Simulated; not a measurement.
A 12-atom cell of Ba3MgF8 built on the fluorite structure (relaxed group Cmmm) was relaxed with 3 functionals in a PAW code, cell and atoms free, the symmetry of the start kept (meshes: PBE 4×4×6, r2SCAN 4×4×6, PBEsol 4×4×6). Note: simulated data, non-magnetic, for a generated structure that need not be the stable one.

The PBE result:
Space group Cmmm (No. 65). a = 8.162 Å, b = 11.901 Å, c = 4.407 Å, α = 90.00°, β = 90.00°, γ = 90.00°

| atom | site | symmetry | x | y | z |
| --- | --- | --- | --- | --- | --- |
| Ba | 4e | ..2/m | 0.2500 | 0.2500 | 0.0000 |
| F | 8q | ..m | 0.2088 | 0.8861 | 0.5000 |
| Ba | 2c | mmm | 0.5000 | 0.0000 | 0.5000 |
| F | 4i | m2m | 0.5000 | 0.6126 | 0.0000 |
| F | 4i | m2m | 0.5000 | 0.8809 | 0.0000 |
| Mg | 2d | mmm | 0.0000 | 0.0000 | 0.5000 |

It is orthorhombic, Cmmm (No. 65); conventional cell a = 8.162 Å, b = 11.901 Å, c = 4.407 Å, 17.84 Å³ an atom. Ba has 8 F at 2.57–2.76 Å; F has 1 Mg at 2.18 Å and 1 F at 2.71 Å and 3 Ba at 2.74–2.76 Å; Ba has 8 F at 2.62–2.74 Å; F has 2 Mg at 2.58 Å and 2 Ba at 2.61 Å and 1 F at 2.68 Å; F has 4 Ba at 2.57–2.62 Å; Mg has 8 F at 2.18–2.58 Å.

(1) Order the functionals by the relaxed volume, smallest first.
A. PBEsol
B. PBE
C. r2SCAN

(2) How does the cell change with PBEsol?

(3) How does the cell change with r2SCAN?

(4) Held at the r2SCAN cell, what mean stress does PBE find, and does its sign point to its own minimum?

Answers

(1) A (16.96 Å³/atom), C (17.30 Å³/atom), B (17.84 Å³/atom).

(2) a = 8.060 Å, b = 11.730 Å, c = 4.306 Å; the volume differs by -4.9 % from PBE's. Ba has 8 F at 2.53–2.70 Å; F has 1 Mg at 2.16 Å and 1 F at 2.68 Å and 3 Ba at 2.69–2.70 Å; Ba has 8 F at 2.57–2.69 Å (further sites aren't listed).

(3) a = 8.090 Å, b = 11.793 Å, c = 4.352 Å; the volume differs by -3.0 % from PBE's. Ba is surrounded by 8 F at 2.55–2.73 Å; F is surrounded by 1 Mg at 2.15 Å and 1 F at 2.68 Å and 3 Ba at 2.72–2.73 Å; Ba is surrounded by 8 F at 2.59–2.72 Å (further sites aren't listed).

(4) Yes. PBE +1.87 GPa, and its relaxed volume is +3.1 % from r2SCAN's. Compression counts positive, so a positive stress asks for a larger cell.

Wall time of the runs with 12 atoms in the input: r2SCAN relaxation, 24 s; PBEsol relaxation, 27 s; PBE band structure, 29 s; PBE relaxation, 35 s. They ran on one NVIDIA H100 GPU, with 2 threads of AMD EPYC 7R13 (Zen 3). This isn't a like-for-like benchmark. The hosts were shared with other jobs. The program was a development build.
